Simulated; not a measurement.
Theory: DFT PBE, scalar-relativistic, plane waves, PAW. All cells share a 420 eV cutoff and Γ-centred k meshes spaced at most about 0.3 Å⁻¹ (about 0.25 or finer for metals, 2π included). Collinear spin in cells that started with moments and kept them past the coarse steps, no spin elsewhere.

All energies are static (0 K, no zero-point motion).

Compare these two cells of RuF3, each relaxed at this level.

1. (site moments Ru 0.6 μB)

```
Ru F
1.0
     5.85163    0.00000    0.00000
    -2.92581    5.06766    0.00000
     0.00000    0.00000    3.01797
Ru F
1 3
Direct
  0.33333 0.66667 0.50000
  0.19631 0.80369 0.00000
  0.19631 0.39263 0.00000
  0.60737 0.80369 0.00000
```

2. (site moments Ru -0.2 μB)

```
Ru F
1.0
     5.53407    0.00000    0.00000
    -2.76704    4.79265    0.00000
     0.00000    0.00000    2.72078
Ru F
1 3
Direct
  0.00000 0.00000 0.00000
  0.67059 0.00000 0.00000
  0.00000 0.67059 0.00000
  0.32941 0.32941 0.00000
```

Question: Which is lower in energy, and by how much?

Answer: Cell 2 is lower, by 42 meV/atom. Cell 1 has space group P-6m2 (No. 187), 22.4 Å³/atom and no gap on its mesh; cell 2 has space group P-62m (No. 189), 18.0 Å³/atom and no gap. Counting F atoms around Ru (those within 1.25 times the shortest such distance or 1.15 times the sum of covalent radii), cell 1 has Ru 6 and cell 2 has Ru 3. In cell 1, around Ru lie 6 F at 2.05 Å; F has 2 Ru at 2.05 Å and 2 F at 2.41 Å. In cell 2, around Ru lie 3 F at 1.82 Å; F is surrounded by 1 Ru at 1.82 Å. Both come from invented guesses. The part of the Crystallography Open Database at hand lists RuF3 in space group No. 167, which no cell shown has.

Weakly bound directions are ill-defined at this level, which has no dispersion term (P-6m2, P-62m), and this can change margins and order among such cells. The magnetic state reached may not be the lowest. Cells relaxed within their symmetry can be saddle points. Some types were kept out of the candidates beforehand, so the set may lack a known form.

Time and hardware: of two of the runs behind this (PBE cell relaxation; inputs of 4 atoms), the shorter took 73 s of wall time and the longer 2.7 min, on one thread of Intel Xeon 6975P-C (Granite Rapids). Launch command: `dft run input.yaml --threads 1 --pin off --max-ram 2560MiB --backend cpu --events-out ev --progress --plain --runs-dir out`. The hosts were shared, so the times are rough. The program was a development build.
